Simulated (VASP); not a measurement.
Sn3Ge, 8 atoms in the cell. Symmetry: Pmmn, No. 59, orthorhombic system. Conventional cell: a = 5.337 Å, b = 6.639 Å, c = 5.616 Å, α = 90.00°, β = 90.00°, γ = 90.00°. Sn (site symmetry m) is surrounded by 8 Sn at 3.25 to 3.32 Å and 4 Ge at 3.25 to 3.28 Å. Around Sn (site symmetry mm2) lie 8 Sn at 3.25 to 3.28 Å and 4 Ge at 3.28 to 3.32 Å. Ge (site symmetry mm2) has 12 Sn at 3.25 to 3.32 Å as nearest neighbours. The cell was built by a generator and needn't be a form met in nature.

- Program: VASP 6.6.1
- Task: single point
- Functional: PBE
- Potentials or basis: VASP PAW PBE potentials, release 64 (Sn_d, Ge_d)
- Cutoff: 520 eV
- k mesh: 4 × 4 × 4
- Occupations: gaussian, width 0.1 eV
- Spin: no spin polarisation
- Dipole correction: no
- Further INCAR settings: ALGO = Fast; EDIFF = 1e-07; NBANDS = 66

Potentials or basis: VASP PAW PBE potentials, release 64 (Sn_d, Ge_d).

Launch:

```bash
$ cat potpaw_PBE.64/Sn_d/POTCAR potpaw_PBE.64/Ge_d/POTCAR > POTCAR
$ mpirun -np 1 vasp_std > vasp.out
```

Hardware: 1 thread of Intel(R) Xeon(R) Platinum 8375C CPU @ 2.90GHz (Ice Lake), with other jobs on the host.

Q: How long does it take, and how much memory?

A: It took 7.9 min on 1 thread of Intel(R) Xeon(R) Platinum 8375C CPU @ 2.90GHz (Ice Lake), with other jobs on the host, peak memory 0.43 GiB. Counts: scf iterations 26, k points 27.
